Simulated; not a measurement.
All numbers below come from DFT PBE, scalar-relativistic, plane waves, PAW. Cutoff 420 eV, Γ-centred meshes of about 0.25 Å⁻¹ or finer for metals and 0.3 Å⁻¹ for insulators (2π included), Gaussian smearing. No spin polarisation.

These are static total energies at zero pressure.

Compare these two cells of Cd3Te2, each relaxed at this level.

A. Space group P6_3/mmc (No. 194), hexagonal, a = 4.396 Å, c = 18.984 Å. Cd on a site of symmetry 3m has 1 Cd at 2.74 Å and 3 Te at 3.01 Å; around Cd on a site of symmetry -3m lie 6 Te at 3.09 Å; Te has 6 Cd at 3.01–3.09 Å.

B. Space group R-3m (No. 166), trigonal, a = 4.337 Å, c = 26.338 Å. Cd on a site of symmetry 3m is surrounded by 3 Te at 3.03 Å and 3 Cd at 3.11 Å; Cd on a site of symmetry -3m has 6 Te at 3.06 Å; around Te lie 6 Cd at 3.03–3.06 Å.

Question: Which would you expect to be lower, and how large is the difference?

Answer: A is lower, by 38 meV/atom. A has space group P6_3/mmc (No. 194), 31.8 Å³/atom and no gap on its mesh; B has the anti-tetradymite type, space group R-3m (No. 166), 28.6 Å³/atom and no gap. The lower one is the more open, so pressure narrows the difference. Both come from trial cells of a structure search, whose lowest cell (P-4m2, 41.1 Å³/atom) lies 21 meV/atom below the lower of the two.

Spin–orbit coupling, which can matter for Te, is left out. Cells relaxed within their symmetry can be saddle points. Some types were kept out of the candidates beforehand, so the set may lack a known form.

Timing: 3 of the runs behind this (PBE cell relaxation; inputs of 5 to 10 atoms) took 3 to 7.5 min of wall time each, on one thread of Arm Neoverse V2. Launch command: `dft run input.yaml --threads 1 --pin off --max-ram 2560MiB --backend cpu --events-out ev --progress --plain --runs-dir out`. The hosts were shared, and the program was a development build.
